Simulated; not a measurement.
The calculation used an electronic-structure code, DFT PBE, scalar-relativistic, plane waves, PAW. All cells share a 420 eV cutoff and Γ-centred k meshes spaced about 0.3 Å⁻¹ or finer (0.25 for metals, 2π included). No spin polarisation.

All energies are static (0 K, no zero-point motion).

Two relaxed structures of Sn2Bi2O:

A.

```yaml
crystal:
  lattice:
    - [4.77922, 0.00000, 0.00000]
    - [0.00000, 4.77922, 0.00000]
    - [0.00000, 0.00000, 7.23570]
  atoms:
    - { symbol: Sn, position: [0.00000, 0.50000, 0.00000] }
    - { symbol: Sn, position: [0.50000, 0.00000, 0.00000] }
    - { symbol: Bi, position: [0.00000, 0.00000, 0.71995] }
    - { symbol: Bi, position: [0.00000, 0.00000, 0.28005] }
    - { symbol: O, position: [0.50000, 0.50000, 0.00000] }
```

B.

```yaml
crystal:
  lattice:
    - [3.75346, 0.00000, 0.00000]
    - [0.00000, 3.75346, 0.00000]
    - [0.00000, 0.00000, 19.62915]
  atoms:
    - { symbol: Sn, position: [0.00000, 0.50000, 0.05381] }
    - { symbol: Sn, position: [0.50000, 0.00000, 0.94619] }
    - { symbol: Sn, position: [0.50000, 0.00000, 0.31305] }
    - { symbol: Sn, position: [0.00000, 0.50000, 0.68695] }
    - { symbol: Bi, position: [0.50000, 0.00000, 0.15853] }
    - { symbol: Bi, position: [0.00000, 0.50000, 0.84147] }
    - { symbol: Bi, position: [0.00000, 0.50000, 0.43008] }
    - { symbol: Bi, position: [0.50000, 0.00000, 0.56992] }
    - { symbol: O, position: [0.00000, 0.00000, 0.50000] }
    - { symbol: O, position: [0.50000, 0.50000, 0.50000] }
```

Question: Which would you expect to be lower, and how large is the difference?

Answer: B is lower, by 29 meV/atom. A has space group P4/mmm (No. 123), 33.1 Å³/atom and no gap on its mesh; B has space group P4/nmm (No. 129), 27.7 Å³/atom and no gap. The denser one is the lower, and pressure would at first widen the difference. In A, around Sn lie 2 O at 2.39 Å and 4 Bi at 3.13 Å; Bi has 4 Sn at 3.13 Å and 1 Bi at 3.18 Å; O has 4 Sn at 2.39 Å. In B, Sn on its first site is surrounded by 4 Bi at 3.36 Å, 4 Sn at 3.39 Å, 4 Sn at 3.75 Å and 1 Bi at 4.17 Å; around Bi on its first site lie 1 Sn at 3.03 Å, 4 Sn at 3.36 Å, 4 Bi at 3.75 Å and 1 Sn at 4.17 Å; O is surrounded by 4 Bi at 2.33 Å and 4 O at 2.65 Å; 2 more sites not described. Both come from trial cells of a structure search, whose lowest cell (Cm, 34.3 Å³/atom) lies 125 meV/atom below the lower of the two.

The k mesh leaves some 4 meV/atom of noise in the energy of each metallic cell. These runs have no spin–orbit coupling, which can matter for Bi. Cells relaxed within their symmetry can be saddle points. Some structure types and database cells were kept out of the candidates from the start, so a known form may be missing.

Timing: 3 of the runs behind this (PBE cell relaxation; inputs of 5 to 10 atoms) took 40 s to 3.5 min of wall time each, on 1 to 4 threads of AMD EPYC 9R45 (Zen 5). Launch command of the longest: `dft run input.yaml --threads 1 --pin off --max-ram 2560MiB --backend cpu --events-out ev --progress --plain --runs-dir out`. The hosts were shared with other jobs. The program was a development build.
